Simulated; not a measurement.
Below is a relaxed structure of TaTi3Ge8. The cell was found from a structure generator's guess, not taken from experiment.

Level of theory: DFT PBE, scalar-relativistic, plane waves, PAW. Cutoff 420 eV, Γ-centred mesh, Gaussian smearing, no spin polarisation.

```yaml
crystal:
  lattice:
    - [2.53978, -4.41700, 0.00000]
    - [2.53978, 4.41700, 0.00000]
    - [0.00000, 0.00000, 8.67640]
  atoms:
    - { symbol: Ti, position: [0.00000, 0.00000, 0.00000] }
    - { symbol: Ti, position: [0.00000, 0.50000, 0.25057] }
    - { symbol: Ti, position: [0.50000, 0.00000, 0.74943] }
    - { symbol: Ta, position: [0.50000, 0.50000, 0.50000] }
    - { symbol: Ge, position: [0.50000, 0.50000, 0.83388] }
    - { symbol: Ge, position: [0.00000, 0.00000, 0.33019] }
    - { symbol: Ge, position: [0.00000, 0.50000, 0.91880] }
    - { symbol: Ge, position: [0.50000, 0.00000, 0.41266] }
    - { symbol: Ge, position: [0.00000, 0.50000, 0.58734] }
    - { symbol: Ge, position: [0.50000, 0.00000, 0.08120] }
    - { symbol: Ge, position: [0.50000, 0.50000, 0.16612] }
    - { symbol: Ge, position: [0.00000, 0.00000, 0.66982] }
```

The zero of energy is the elements' standard structures at the same level; no fitted shifts are applied.

Problem. What space group does it have?

Solution. C222 (No. 21). Conventional cell: a = 5.080 Å, b = 8.834 Å, c = 8.676 Å. Ti on a site of symmetry 222 is surrounded by 4 Ge at 2.64 Å, 6 Ge at 2.86–2.92 Å and 4 Ti at 3.35 Å; Ti on a site of symmetry 2 is surrounded by 4 Ge at 2.64–2.65 Å, 6 Ge at 2.88–2.93 Å, 2 Ta at 3.34 Å and 2 Ti at 3.35 Å; Ta is surrounded by 4 Ge at 2.66 Å, 6 Ge at 2.90–2.94 Å and 4 Ti at 3.34 Å; Ge on its first site has 2 Ti at 2.65 Å, 2 Ge at 2.65 Å, 3 Ge at 2.88–2.91 Å, 1 Ta at 2.90 Å, 2 Ti at 2.92 Å and 4 Ge at 3.33 Å; 3 more sites not described.

Problem. How far does it lie from the elements in energy?

Solution. −0.37 eV/atom. It lies below the elements, which doesn't yet make it stable against other compounds or structures.

Problem. Is it a metal?

Solution. Yes, bands cross the Fermi level on the 8×8×6 mesh.

The last run used an 8×8×6 mesh (in the run's order of axes) for its 12-atom cell and Gaussian smearing of 0.10 eV. These runs have no spin–orbit coupling, which can matter for Ta. A structure relaxed within its symmetry needn't be a true minimum.

Wall time of the runs with 12 atoms in the input, where recorded: PBE single point (2 runs), 1.9 to 8.3 s each; PBE cell relaxation, 34 s. They ran on 4 threads of AMD EPYC 9R45 (Zen 5). Launch command: `dft run input.yaml --threads 4 --pin off --max-ram 8192MiB --backend cpu --events-out ev --progress --plain --runs-dir out`. The times give a sense of scale, and aren't a controlled comparison. The hosts were shared, so the times are rough. The program was a development build.
